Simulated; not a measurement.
# Al3GaSb4: stable or not

The structure comes from a generated guess, relaxed at this level; another structure or a mixture of phases may lie lower.

Level of theory: DFT PBE, scalar-relativistic, plane waves, PAW. The final run on the 8-atom cell used 420 eV, a Γ-centred 6×6×6 mesh, 0.02 eV smearing and no spin polarisation.

```
Al Ga Sb
1.0
     6.22477    0.00000    0.00000
     0.00000    6.22477    0.00000
     0.00000    0.00000    6.22477
Al Ga Sb
3 1 4
Direct
  0.50000 0.00000 0.00000
  0.00000 0.00000 0.50000
  0.00000 0.50000 0.00000
  0.50000 0.50000 0.50000
  0.24990 0.75010 0.24990
  0.24990 0.24990 0.75010
  0.75010 0.75010 0.75010
  0.75010 0.24990 0.24990
```

Formation energies are uncorrected and refer to the elements' standard structures at the same level.

Problem. These tests were run: energy against the elements; random kick, then relaxation without symmetry; elastic tensor. What do they show?

Solution.

```tsv
test	result
energy against the elements	−0.169 eV/atom
random kick, then relaxation without symmetry	returns
elastic tensor	least eigenvalue 37 GPa
```

It fails none of these tests. Whether a mixture of other phases lies lower isn't tested here. Phonons away from Γ weren't computed.

Spin–orbit coupling, which can matter for Sb, is left out. The kick test ran on a coarse mesh. The run for the elastic tensor used a 6×6×6 k mesh.

Wall-clock times with 8 atoms in the input, where recorded: PBE single point, 8.2 s; PBE cell relaxation (2 runs), 64 to 66 s each; PBE elastic-constant run, 22 min. They ran on one thread of Intel Xeon Platinum 8259CL (Skylake/Cascade Lake). The times give a sense of scale, and aren't a controlled comparison. The hosts were shared, and the program was a development build.
